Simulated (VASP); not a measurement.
A run of VASP 6.6.1:

The input INCAR:

```
PREC     = Accurate       # precision mode
ENCUT    = 520            # plane-wave cutoff, eV
EDIFF    = 1E-6           # SCF threshold, eV
ISMEAR   = 0              # smearing method
SIGMA    = 0.1            # smearing width, eV
LREAL    = False          # projectors in reciprocal space
LASPH    = True           # aspherical terms in the spheres
NELM     = 100            # most SCF steps
ALGO     = Normal         # electronic algorithm
ISIF     = 2              # what is computed and relaxed
LWAVE    = False          # write WAVECAR
LCHARG   = False          # write CHGCAR
GGA      = PE             # functional
NBANDS   = 19             # bands
```

File KPOINTS:

```
regular mesh
0
Gamma
  6 6 6
```

Contents of POSCAR:

```
CaF2
1.0
    3.8723441404     -0.0000000028      0.0000000000
   -1.9361720678      3.3535483991      0.0000000000
    0.0000000000      0.0000000000      2.9481970087
Ca F
1 2
Direct
    0.0000000000      0.0000000000      0.0000000000
    0.3333333333      0.6666666667      0.5000000000
    0.6666666667      0.3333333333      0.5000000000
```

Potentials or basis: VASP PAW PBE potentials, release 64 (Ca_sv, F).

The run is started by

```sh
$ cat potpaw_PBE.64/Ca_sv/POTCAR potpaw_PBE.64/F/POTCAR > POTCAR
$ mpirun -np 1 vasp_std > vasp.out
```

Hardware: 1 thread of Intel(R) Xeon(R) Platinum 8488C (Sapphire Rapids) (shared host).

**Question.** Estimate the wall time of this run.

**Answer.** Wall time 20 s on 1 thread of Intel(R) Xeon(R) Platinum 8488C (Sapphire Rapids) (shared host), peak memory 0.16 GiB. Counts: scf iterations 13, k points 28.
